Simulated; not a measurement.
Method: DFT PBE, scalar-relativistic, plane waves, PAW. Settings: cutoff 420 eV, Γ-centred meshes spaced at most about 0.3 Å⁻¹, and about 0.25 Å⁻¹ or finer for metals (2π included), Gaussian smearing. No spin polarisation.

These are static total energies at zero pressure.

Two forms of Mo₃W were relaxed alike.

A.

```cif
data_structure
_symmetry_space_group_name_H-M 'P4/mmm'
_symmetry_Int_Tables_number 123
_cell_length_a 4.4783
_cell_length_b 4.4783
_cell_length_c 3.1670
_cell_angle_alpha 90.000
_cell_angle_beta 90.000
_cell_angle_gamma 90.000
_cell_volume 63.51
loop_
_atom_site_label
_atom_site_type_symbol
_atom_site_symmetry_multiplicity
_atom_site_Wyckoff_symbol
_atom_site_fract_x
_atom_site_fract_y
_atom_site_fract_z
_atom_site_occupancy
Mo1 Mo 2 f 0.00000 0.50000 0.00000 1
Mo2 Mo 1 b 0.00000 0.00000 0.50000 1
W1 W 1 d 0.50000 0.50000 0.50000 1
```

B.

```cif
data_structure
_symmetry_space_group_name_H-M 'P4/mmm'
_symmetry_Int_Tables_number 123
_cell_length_a 3.1659
_cell_length_b 3.1659
_cell_length_c 6.3365
_cell_angle_alpha 90.000
_cell_angle_beta 90.000
_cell_angle_gamma 90.000
_cell_volume 63.51
loop_
_atom_site_label
_atom_site_type_symbol
_atom_site_symmetry_multiplicity
_atom_site_Wyckoff_symbol
_atom_site_fract_x
_atom_site_fract_y
_atom_site_fract_z
_atom_site_occupancy
Mo1 Mo 2 g 0.00000 0.00000 0.75067 1
Mo2 Mo 1 c 0.50000 0.50000 0.00000 1
W1 W 1 d 0.50000 0.50000 0.50000 1
```

Question: Which placement of the atoms is lower in energy, and by how much?

Answer: They are level within the accuracy (under 1 meV/atom apart). The two share one framework of sites and differ in which element sits where. A has Mo and W ordered on bcc sites, space group P4/mmm (No. 123), 15.9 Å³/atom and no gap on its mesh; B has Mo and W ordered on bcc sites, space group P4/mmm (No. 123), 15.9 Å³/atom and no gap. Counting all near atoms (those within 1.25 times the shortest distance at each site; a plus sign parts nearer from farther groups), A and B both have Mo 8+6, W 8+6. Both come from invented guesses. Shaken at random and relaxed again, A came back.

The k mesh leaves some 4 meV/atom of noise in the energy of each metallic cell. These runs have no spin–orbit coupling, which can matter for W.
